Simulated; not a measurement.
Level of theory: DFT PBE, scalar-relativistic, plane waves, PAW. Settings: cutoff 420 eV, Γ-centred meshes spaced at most about 0.3 Å⁻¹, and about 0.25 Å⁻¹ or finer for metals (2π included), Gaussian smearing. No spin polarisation.

Each guess is relaxed in cell and atoms at zero pressure, on a coarse mesh first where it starts far from rest and then on a converged one. The steps can't lower the symmetry of the start, but it can rise. Energies are static (0 K, no zero-point motion).

Two unrelaxed guesses for ScS4:

A.

```
CELL_PARAMETERS angstrom
4.83649 0.00000 0.00000
-2.41825 4.18853 0.00000
0.00000 0.00000 5.91934
ATOMIC_POSITIONS crystal
Sc 0.00000 0.00000 0.50000
S 0.50000 0.00000 0.50000
S 0.00000 0.50000 0.50000
S 0.50000 0.50000 0.50000
S 0.00000 0.00000 0.00000
```

B.

```
CELL_PARAMETERS angstrom
6.08142 0.00000 0.00000
-3.04071 5.26666 0.00000
0.00000 0.00000 4.23063
ATOMIC_POSITIONS crystal
Sc 0.00000 0.00000 0.59500
Sc 0.00000 0.00000 0.09500
S 0.85729 0.14271 0.65956
S 0.85729 0.71459 0.65956
S 0.28541 0.14271 0.65956
S 0.14271 0.85729 0.15956
S 0.14271 0.28541 0.15956
S 0.71459 0.85729 0.15956
S 0.33333 0.66667 0.34661
S 0.66667 0.33333 0.84661
```

Problem. Where do they end, and which end is lower?

Solution. B ends lower, by 0.32 eV/atom. A: P6/mmm at 24.0 Å³/atom → P6/mmm at 23.8 Å³/atom; B: P6_3mc at 13.6 Å³/atom → P6_3mc at 28.7 Å³/atom. Counting S atoms around Sc (those within 1.25 times the shortest such distance or 1.15 times the sum of covalent radii, 1.27 where that leaves under three), the end of A has Sc 8 and the end of B has Sc 6. The end of B holds S–S units of three or more atoms (shortest 2.15 Å); in the end of A the shortest S–S distance is 2.63 Å, near bonding range too. End of A. Conventional cell: a = 5.250 Å, c = 4.979 Å. Sc is surrounded by 8 S at 2.49–2.63 Å; S on a site of symmetry mmm is surrounded by 2 Sc at 2.63 Å and 4 S at 2.63 Å; S on a site of symmetry 6/mmm is surrounded by 2 Sc at 2.49 Å. End of B. Conventional cell: a = 6.758 Å, c = 7.266 Å. Around Sc lie 6 S at 2.55–2.62 Å; S on a site of symmetry m has 1 S at 2.15 Å and 2 Sc at 2.55–2.62 Å; S on a site of symmetry 3m has 3 S at 2.15 Å.

Ends held by symmetry can be saddle points. Neither end is the lowest form computed: that has space group P4/nbm (No. 125) and lies 214 meV/atom below the better end. In P6/mmm an odd number of electrons in the primitive cell allows no gap without spin; a larger cell or a magnetic state could open one. A magnetic state wasn't ruled out in cells without spin, among them P6/mmm. Some candidate types were left out of the draw beforehand, so a known form may be missing.
